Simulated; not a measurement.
Input

```yaml
crystal:
  lattice:
    - [2.5197044005, 0.0, 0.0]
    - [-1.2598522002, 2.1821280209, 0.0]
    - [0.0, 0.0, 8.1516032869]
  atoms:
    - { symbol: Mn, position: [1.0, 0.0, 0.0], spin: 0.716 }
    - { symbol: Mn, position: [1.0, 0.0, 0.5], spin: 0.716 }
    - { symbol: Mn, position: [0.3333333333, 0.6666666667, 0.25], spin: -0.641 }
    - { symbol: Mn, position: [0.6666666667, 0.3333333333, 0.75], spin: -0.641 }
hamiltonian:
  xc: blyp
  pseudopotentials:
    kind: paw
    paw:
      Mn: "pseudopotentials/Mn.paw"
basis:
  ecutwfc: 420
  fft_grid_basis: typed
kpoints:
  mp_grid: { grid: [19, 19, 5], shift: [0, 0, 0] }
magnetization:
  spin_polarized: true
scf:
  occupations: { method: fermi_dirac, width: 0.05 }
```

Terminal output

```
Engine: dft, x86_64-unknown-linux-gnu
Pseudopotentials: kind: paw
Pseudopotential: Mn, paw, valence charge 15, recommended cutoff 420 eV (normal) 
Functional definition: BLYP
  parameter beta = 0.0042
  parameter a = 0.04918
  parameter b = 0.132
  parameter c = 0.2533
  parameter d = 0.349
  exchange = b88_x(beta = beta)
  correlation = lyp_c(a = a, b = b, c = c, d = d)
Crystal: 4 atoms, lattice volume = 44.820 Å³
Basis set: ecut = 420 eV, 897 PW (Γ), exchange–correlation on 36×36×120 points (8 copies of the dense FFT grid, shifted against one another)
Bands: 38, of which v1, the nominal top of the filled ones, is band 30 counted from 1 (29 counted from 0)
Symmetry: 24 space group operations
Space group: P63/mmc (ITA 194), of the structure as read, at distance tolerance 3.6e-5 Å
Magnetic group: BNS 194.263 (UNI 1493), of the structure as read, at distance tolerance 3.6e-5 Å
k-points: 120 of 1805
Non-local potential: Mn, projectors of the file, l = 0: 3, l = 1: 2, l = 2: 3, l = 3: 1
PAW form: soft (Blöchl's): semilocal exchange-correlation on the pseudo side does not see the compensation charge
PAW frozen core: Mn, regenerated for the run's functional, and the local potential with it (the file was generated under x = pbe(κ = 0.804, μ = 0.2195149727645171), c = pbe(β = 0.06672455060314922))
PAW one-centre angular grid: Mn, 590 points (default); XC on 64 Gauss nodes
Initial density: superposition of atomic densities (chi_scale 0.1, normalization cell)
Starting moments: Σ|m| = 2.714 μB on 4 of 4 sites
Initial wavefunctions: pseudopotential atomic-orbital guess
Functional: x = b88, c = lyp
SCF iter   1: F=—  HF=-15623.595507 eV  |F-HF|=—  |Δ(HF+E_count)|=         —  Δρ=7.79e-2 (↑7.79e-2 ↓7.70e-2)  dr2=4.74e0  dr2_m=9.20e-1  M=0.123 μB ∫|m|=0.824 μB  β_m=0.30  ethr=3.10e-3  ⟨swp⟩=3.6  Hψ=27713  notcnv=0
Mixer restart at iter 1: flushing history
SCF iter   2: F=—  HF=-15621.406214 eV  |F-HF|=—  |Δ(HF+E_count)|=    2.19e0  Δρ=3.50e-2 (↑3.50e-2 ↓3.48e-2)  dr2=7.20e-1  dr2_m=2.85e-1  M=0.120 μB ∫|m|=1.068 μB  β_m=0.40  ethr=3.10e-3  ⟨swp⟩=2.5  Hψ=15713  notcnv=0  defer=222
SCF iter   3: F=—  HF=-15622.862616 eV  |F-HF|=—  |Δ(HF+E_count)|=    1.46e0  Δρ=8.90e-3 (↑7.46e-3 ↓8.90e-3)  dr2=2.32e-2  dr2_m=1.08e-2  M=0.122 μB ∫|m|=1.348 μB  β_m=0.57  ethr=1.20e-3  ⟨swp⟩=2.1  Hψ=13903  notcnv=0  defer=224
SCF iter   4: F=—  HF=-15623.920219 eV  |F-HF|=—  |Δ(HF+E_count)|=    1.06e0  Δρ=1.27e-2 (↑5.33e-3 ↓1.27e-2)  dr2=1.34e-1  dr2_m=8.28e-3  M=0.091 μB ∫|m|=1.566 μB  β_m=0.57  ethr=3.87e-5  ⟨swp⟩=3.0  Hψ=20040  notcnv=0  defer=204
SCF iter   5: F=—  HF=-15623.987657 eV  |F-HF|=—  |Δ(HF+E_count)|=   6.74e-2  Δρ=1.03e-2 (↑1.03e-2 ↓5.01e-3)  dr2=4.82e-2  dr2_m=1.36e-2  M=0.128 μB ∫|m|=1.649 μB  β_m=0.57  ethr=3.87e-5  ⟨swp⟩=2.8  Hψ=17382  notcnv=0  defer=143
SCF iter   6: F=—  HF=-15624.080464 eV  |F-HF|=—  |Δ(HF+E_count)|=         —  Δρ=6.28e-3 (↑6.28e-3 ↓5.74e-3)  dr2=4.05e-3  dr2_m=1.35e-2  M=0.127 μB ∫|m|=1.884 μB  β_m=0.57  ethr=3.87e-5  ⟨swp⟩=2.1  Hψ=14637  notcnv=0  defer=131
Mixer restart at iter 6: flushing history
SCF iter   7: F=—  HF=-15624.102227 eV  |F-HF|=—  |Δ(HF+E_count)|=   2.18e-2  Δρ=5.75e-3 (↑4.22e-3 ↓5.75e-3)  dr2=2.68e-3  dr2_m=9.63e-3  M=0.129 μB ∫|m|=1.968 μB  β_m=0.78  ethr=6.76e-6  ⟨swp⟩=2.0  Hψ=17917  notcnv=0  defer=131
SCF iter   8: F=—  HF=-15624.108494 eV  |F-HF|=—  |Δ(HF+E_count)|=         —  Δρ=1.05e-2 (↑1.05e-2 ↓4.32e-3)  dr2=2.60e-2  dr2_m=2.03e-2  M=0.151 μB ∫|m|=2.168 μB  β_m=0.78  ethr=4.47e-6  ⟨swp⟩=2.1  Hψ=18103  notcnv=0  defer=131
Mixer restart at iter 8: flushing history
SCF iter   9: F=—  HF=-15624.121409 eV  |F-HF|=—  |Δ(HF+E_count)|=   1.29e-2  Δρ=1.52e-2 (↑1.29e-2 ↓1.52e-2)  dr2=3.88e-1  dr2_m=2.52e-3  M=0.095 μB ∫|m|=2.176 μB  β_m=0.34  ethr=4.47e-6  ⟨swp⟩=3.7  Hψ=24086  notcnv=0  defer=133  recentre
SCF iter  10: F=—  HF=-15624.108750 eV  |F-HF|=—  |Δ(HF+E_count)|=   1.27e-2  Δρ=1.08e-2 (↑1.08e-2 ↓1.66e-3)  dr2=4.58e-2  dr2_m=1.54e-2  M=0.161 μB ∫|m|=2.231 μB  β_m=0.11  ethr=4.47e-6  ⟨swp⟩=3.1  Hψ=23034  notcnv=0  defer=136
SCF iter  11: F=—  HF=-15624.107715 eV  |F-HF|=—  |Δ(HF+E_count)|=   1.03e-3  Δρ=6.07e-3 (↑6.07e-3 ↓5.63e-3)  dr2=1.35e-3  dr2_m=1.36e-2  M=0.147 μB ∫|m|=2.270 μB  β_m=0.01  ethr=4.47e-6  ⟨swp⟩=2.1  Hψ=17550  notcnv=0  defer=134
SCF iter  12: F=—  HF=-15624.108173 eV  |F-HF|=—  |Δ(HF+E_count)|=   4.57e-4  Δρ=4.57e-3 (↑4.26e-3 ↓4.57e-3)  dr2=1.52e-3  dr2_m=7.46e-3  M=0.150 μB ∫|m|=2.324 μB  β_m=0.28  ethr=2.25e-6  ⟨swp⟩=2.0  Hψ=18013  notcnv=0  defer=134
SCF iter  13: F=-15624.108033 eV  HF=-15624.108566 eV  |F-HF|=5.32e-4  |Δ(HF+E_count)|=   3.93e-4  Δρ=3.95e-3 (↑3.95e-3 ↓3.93e-3)  dr2=2.78e-5  dr2_m=6.35e-3  M=0.161 μB ∫|m|=2.564 μB  β_m=0.35  ethr=2.25e-6  ⟨swp⟩=2.0  Hψ=17006  notcnv=0  defer=134
SCF iter  14: F=-15624.108618 eV  HF=-15624.108514 eV  |F-HF|=1.04e-4  |Δ(HF+E_count)|=   5.18e-5  Δρ=2.93e-3 (↑2.93e-3 ↓2.88e-3)  dr2=1.85e-5  dr2_m=3.45e-3  M=0.166 μB ∫|m|=2.702 μB  β_m=0.15  ethr=4.64e-8  ⟨swp⟩=2.7  Hψ=18074  notcnv=0  defer=134
SCF iter  15: F=-15624.108847 eV  HF=-15624.108054 eV  |F-HF|=7.94e-4  |Δ(HF+E_count)|=   4.60e-4  Δρ=2.12e-3 (↑1.68e-3 ↓2.12e-3)  dr2=1.13e-4  dr2_m=1.47e-3  M=0.169 μB ∫|m|=2.838 μB  β_m=0.42  ethr=3.08e-8  ⟨swp⟩=2.8  Hψ=18774  notcnv=0  defer=134
SCF iter  16: F=-15624.109022 eV  HF=-15624.107999 eV  |F-HF|=1.02e-3  |Δ(HF+E_count)|=   5.48e-5  Δρ=5.90e-4 (↑5.90e-4 ↓4.73e-4)  dr2=7.15e-5  dr2_m=9.34e-5  M=0.172 μB ∫|m|=3.053 μB  β_m=0.71  ethr=3.08e-8  ⟨swp⟩=3.1  Hψ=21590  notcnv=0  defer=134
SCF iter  17: F=-15624.109171 eV  HF=-15624.109155 eV  |F-HF|=1.66e-5  |Δ(HF+E_count)|=   1.16e-3  Δρ=4.97e-4 (↑3.83e-4 ↓4.97e-4)  dr2=1.40e-5  dr2_m=7.61e-5  M=0.167 μB ∫|m|=2.931 μB  β_m=0.70  ethr=3.08e-8  ⟨swp⟩=2.6  Hψ=18309  notcnv=0  defer=133
SCF iter  18: F=-15624.109188 eV  HF=-15624.109186 eV  |F-HF|=2.28e-6  |Δ(HF+E_count)|=   3.13e-5  Δρ=1.01e-4 (↑6.17e-5 ↓1.01e-4)  dr2=5.97e-6  dr2_m=9.39e-7  M=0.168 μB ∫|m|=2.962 μB  β_m=0.85  ethr=2.33e-8  ⟨swp⟩=2.0  Hψ=15107  notcnv=0  defer=132
SCF iter  19: F=-15624.109192 eV  HF=-15624.109192 eV  |F-HF|=2.93e-8  |Δ(HF+E_count)|=   5.76e-6  Δρ=6.06e-5 (↑4.59e-5 ↓6.06e-5)  dr2=4.45e-7  dr2_m=1.02e-6  M=0.168 μB ∫|m|=2.965 μB  β_m=0.74  ethr=9.96e-9  ⟨swp⟩=2.0  Hψ=12275  notcnv=0  defer=132
SCF iter  20: F=-15624.109192 eV  HF=-15624.109192 eV  |F-HF|=4.89e-9  |Δ(HF+E_count)|=   4.59e-7  Δρ=1.04e-5 (↑1.04e-5 ↓7.95e-6)  dr2=3.12e-9  dr2_m=3.39e-8  M=0.168 μB ∫|m|=2.969 μB  β_m=0.69  ethr=7.42e-10  ⟨swp⟩=2.0  Hψ=14359  notcnv=0  defer=132
SCF iter  21: F=-15624.109192 eV  HF=-15624.109192 eV  |F-HF|=2.19e-9  |Δ(HF+E_count)|=   1.34e-9  Δρ=1.27e-6 (↑1.27e-6 ↓1.21e-6)  dr2=2.36e-9  dr2_m=4.56e-11  M=0.168 μB ∫|m|=2.970 μB  ethr=5.20e-12  ⟨swp⟩=1.3  Hψ=26857  notcnv=0
SCF 1 converged in 21 iterations: F = -15624.109192 eV  dr2 = 2.36e-9
at 2 of the mixer's solves, the last at iteration 13, it left a direction of its history that read negative out of its fit and stepped the other way along it
SCF converged after 21 iterations
Magnetization: 0.1679 μB (30.0840 up, 29.9160 down)
Absolute magnetization: 2.9697 μB (∫|ρ↑−ρ↓|, with the PAW one-centre terms)
Spin contamination: 0.6747 ħ² per cell (⟨S²⟩ above its minimum at these occupations)
Per-site moments (μB) at R_I (Å): [(0.7526103254647147, 1.0328445796317696), (0.7526103254647146, 1.0328445796317698), (-0.6710999567052109, 1.0328445796317698), (-0.6710999567052109, 1.0328445796317696)]
Free energy (F): -15624.109192 eV
Harris-Foulkes:  -15624.109192 eV  (|F-HF|=2.19e-9)
Internal energy: -15624.068112 eV  (E = F + TS)
E sigma→0 (E₀):  -15624.088652 eV
Entropy (-TS):   -0.041080 eV (-10.270 meV/atom)
Fermi energy:    19.774129 eV
--- Per-component energies (eV) ---
  E_band       = -650.393294
  E_kinetic    = 1232.709554
  E_local      = -6443.553453  (includes V_loc(G=0)·N_el)
  E_nonlocal   = 947.153345
  E_hartree    = 2683.764345
  E_xc         = -454.050329
  E_vxc        = -580.454251  (∫ρ·V_xc dr)
  E_paw        = -5226.704902  (= ΣΔE_a)
  E_vpaw       = -1173.776091  (= ΣTr[D̂ρ^β])
  E_aug_tail   = -0.000037  (compensation charges beyond the density's cutoff)
  E_ewald      = -8363.436164
  E_core_change = 0.049529  (= ΣΔE_core)
  E_smearing   = -0.041080  (= −TS)
  E_closure    = 0.000000  (closes the sum)
  Σ components = -15624.109192   (vs F -15624.109192, Δ=0.00e0)
```

Cost: the run behind this (4 atoms in its input) took 15 s of wall time on 2 threads (processor not recorded). The program was a development build.
